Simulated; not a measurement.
The calculation used DFT PBE, scalar-relativistic, plane waves, PAW. All cells share a 420 eV cutoff and Γ-centred k meshes spaced at most about 0.3 Å⁻¹ (2π included). No spin polarisation.

Formation energies are uncorrected and refer to the elements' standard structures at the same level (H₂ as a molecule).

These are static total energies at zero pressure. Kohn–Sham gaps at this level usually fall short of measured ones. With hydrogen, zero-point motion can shift formation energies by some tens of meV/atom.

The competitors are the elements and 1 reference phase of this chemical system (from databases or known types: AlH3), relaxed at the same level; other known phases may be missing.

Problem. Suggest a crystal containing Al and H that lies within 0.1 eV/atom of the hull of database phases or under it, with a gap near 1.9 eV.

Solution. AlH3, space group P1 (No. 1), at 0.067 eV/atom against the elements, with a gap of 1.87 eV on its mesh. Around Al on its first site lie 4 H at 1.70–1.73 Å and 2 H at 1.84 Å; around Al on its second site lie 6 H at 1.73–1.84 Å; Al on its third site has 6 H at 1.68–1.74 Å; H on its first site is surrounded by 2 Al at 1.72–1.80 Å; 12 more sites not described.

```cif
data_structure
_symmetry_space_group_name_H-M 'P 1'
_symmetry_Int_Tables_number 1
_cell_length_a 4.3658
_cell_length_b 4.5130
_cell_length_c 6.9140
_cell_angle_alpha 91.097
_cell_angle_beta 90.119
_cell_angle_gamma 91.149
_cell_volume 136.17
loop_
_atom_site_label
_atom_site_type_symbol
_atom_site_fract_x
_atom_site_fract_y
_atom_site_fract_z
_atom_site_occupancy
Al1 Al 0.24871 0.74069 0.41057 1
Al2 Al 0.75160 0.24996 0.58746 1
Al3 Al 0.98740 0.50578 0.99547 1
Al4 Al 0.50941 0.00121 0.99746 1
H1 H 0.09421 0.47382 0.55770 1
H2 H 0.91511 0.97904 0.43984 1
H3 H 0.58391 0.50274 0.43810 1
H4 H 0.41053 0.00795 0.55778 1
H5 H 0.14200 0.49544 0.22573 1
H6 H 0.35977 0.97189 0.22569 1
H7 H 0.77237 0.51115 0.78386 1
H8 H 0.72561 0.01946 0.78696 1
H9 H 0.68968 0.30592 0.09000 1
H10 H 0.81365 0.81066 0.08194 1
H11 H 0.20213 0.21169 0.91583 1
H12 H 0.29392 0.71259 0.90562 1
```

The lowest competing phase:

| phase | space group | source | share of atoms | ΔE_f (eV/atom) |
| --- | --- | --- | --- | --- |
| AlH3 | R-3c (No. 167) | Materials Project | 1.0000 | -0.003 |

The candidate lies 70 meV/atom above it (69 meV/atom from unrounded values). The candidate matches no cell in the subsets of the Crystallography Open Database and the Materials Project at hand. It is metastable at best. Checks: no imaginary mode at Γ (other wave vectors untested). The answer needn't be unique; the calculation gave this one.
